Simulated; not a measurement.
# Notes on BaAgP

```
Ag P Ba
1.0
     2.28601    3.95948    0.00000
    -2.28601    3.95948    0.00000
     0.00000    0.00000    8.67426
Ag P Ba
2 2 2
Direct
  0.00000 0.00000 0.00000
  0.00000 0.00000 0.50000
  0.33330 0.33340 0.75000
  0.66660 0.66670 0.25000
  0.33330 0.33340 0.25000
  0.66660 0.66670 0.75000
```

Level: PBE, no spin polarisation; 420 eV; 9×9×4 Γ-centred mesh; fermi-dirac occupations (width 0.1 eV); the program, fixed geometry.

(1) Is it stable against the elements?

(2) Is there a gap?

(3) Give the Bader charges.

(4) Is the cell too large or too small?

(5) What do density and ELF say about some of the short contacts?

Origin: a known structure type with other elements, at an estimated volume, so it need not be a known compound.

Results:

(1) 0.37 eV an atom against the elements' usual phases (free molecules for gases, crystals otherwise, with no correction for O₂ or N₂), so at this geometry it isn't bound against them. Relaxing would lower it.

(2) It is a metal, with about 2.1 states/eV a cell as the mean within 0.25 eV of the Fermi level, mostly P p (62 %) and Ag s (12 %).

(3) Bader charges in e: Ba +1.07, Ag -0.15, P -0.92. In the mean Ba gives up most and P takes most.

(4) The pressure is 12.1 GPa (compression positive), so with the atoms held at these fractions the cell would first expand. The principal stresses -4.6, 20.4, 20.4 GPa differ, so its shape would change too.

(5) P–Ba at 2.64 Å: least valence density 0.41 e/Å³ and ELF 0.33 there. Ag–P at 3.42 Å: least valence density 0.12 e/Å³ and ELF 0.19 there. Ag–Ba at 3.42 Å: least valence density 0.10 e/Å³ and ELF 0.07 there. Both are smooth PAW fields, read partly inside the augmentation spheres.

Run time: the run behind this (6 atoms in its input) took 40 s on one thread (processor not recorded). The program was a development build.
